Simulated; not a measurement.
Consider a crystal of ScW in space group P4/nmm (No. 129), with Sc on 2c; W on 2c. This trial cell of ScW was written down by chemical analogy.

Level of theory: DFT PBE, scalar-relativistic, plane waves, PAW. Cutoff 420 eV, Γ-centred mesh, Gaussian smearing, no spin polarisation.

The zero of energy is the elements' standard structures at the same level; no fitted shifts are applied.

Question: Give the relaxed lattice parameters and positions.

Answer:

Space group P4/nmm:1 (No. 129). a = 3.239 Å, b = 3.239 Å, c = 7.581 Å, α = 90.00°, β = 90.00°, γ = 90.00°
| atom | site | symmetry | x | y | z |
| --- | --- | --- | --- | --- | --- |
| Sc | 2c | 4mm | 0.0000 | 0.5000 | 0.3272 |
| W | 2c | 4mm | 0.0000 | 0.5000 | 0.9074 |

Around Sc lie 4 W at 2.90 Å, 1 W at 3.18 Å, 4 Sc at 3.24 Å and 4 Sc at 3.48 Å; around W lie 4 W at 2.69 Å, 4 Sc at 2.90 Å, 1 Sc at 3.18 Å and 4 W at 3.24 Å. Another local minimum with the same sites may exist.

Question: Where does its energy lie, and is it a metal?

Answer: The formation energy is +0.11 eV/atom and the gap on the 12×12×6 mesh of the 4-atom cell is 0 eV (a metal). It can't be a ground state, since the elements alone are lower.

The last run used Gaussian smearing of 0.10 eV. Spin–orbit coupling, which can matter for W, is left out. A later test with randomly moved atoms came back to the same energy, though modes that don't fit the test's cell weren't probed. Another cell of the same search, in P4/nmm, lies 16 meV/atom lower, so this cell isn't the stable form at this level.

Wall times, where recorded: PBE single point (4 atoms), 14 s; PBE cell relaxation (3 runs, 4 to 8 atoms), 15 s to 11 min each. They ran on one thread of Intel Xeon at 2.7 GHz. Launch command: `dft run input.yaml --threads 1 --pin off --max-ram 2560MiB --backend cpu --events-out ev --progress --plain --runs-dir out`. The times give a sense of scale, and aren't a controlled comparison. The hosts were shared, so the times are rough. The program was a development build.
